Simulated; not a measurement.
A trial cell of MoSeS, before relaxation:

```xyz
6
Lattice="3.2500 0.0000 0.0000 -1.6250 2.8146 0.0000 0.0000 0.0000 14.5600" Properties=species:S:1:pos:R:3 pbc="T T T"
Mo    0.0000    1.8764    3.6400
Mo    1.6250    0.9382   10.9200
Se    1.6250    0.9382    1.9365
Se    0.0000    1.8764   12.6235
S     1.6250    0.9382    5.1688
S     0.0000    1.8764    9.3912
```

Computed with an electronic-structure code, DFT PBE, scalar-relativistic, plane waves, PAW. Cutoff 420 eV, Gaussian smearing, Γ-centred meshes. Cell and atoms relax first on a coarse mesh, the cell is then made exact in the group found at 0.06 to 0.08 Å, and last on a converged mesh; the steps can't lower the symmetry of their start. Collinear spin, starting moments Mo 1.0 (×2) μB; the moments died out early, so the last step has no spin.

A guess keeps its type if space group and coordination stay and the shape of the cell changes little (axis ratios within about 15 %, angles within 6°); the volume may change.

**Question.** Does it keep its structure type, or change into something else?

**Answer.** It keeps its type. The symmetry stays P-3m1 (No. 164). The volume per atom grows by 3.0 %, from 22.2 to 22.9 Å³. The shortest distance stays 2.42 Å (Mo–S). The ratio c/a of the conventional cell changes by a factor of 1.03. Counting neighbours within 15 % of an atom's shortest distance, the start has Mo 6, S 3, Se 3 and the end Mo 6, S 3, Se 3.

Formation energies are uncorrected and refer to the elements' standard structures at the same level.

**Question.** At what energy does it end?

**Answer.** −0.779 eV/atom. It lies below the elements, which doesn't yet make it stable against other compounds or structures.

The last run used a 12×12×2 mesh (in the run's order of axes) for its 6-atom cell and Gaussian smearing of 0.02 eV. No dispersion correction is applied, so the spacing and binding between layers, chains or molecules are poorly described. The reference forms of S and Se are held partly by dispersion forces, which this level lacks. A later test with randomly moved atoms came back to the same energy, though modes that don't fit the test's cell weren't probed.

Time and hardware: of two of the runs behind this (PBE cell relaxation; inputs of 6 atoms), the shorter took 5 s of wall time and the longer 67 s, on one thread of Intel Xeon Gold 6455B (Sapphire Rapids). Launch command: `dft run input.yaml --threads 1 --pin off --max-ram 2560MiB --backend cpu --events-out ev --progress --plain --runs-dir out`. The hosts were shared with other jobs. The program was a development build.
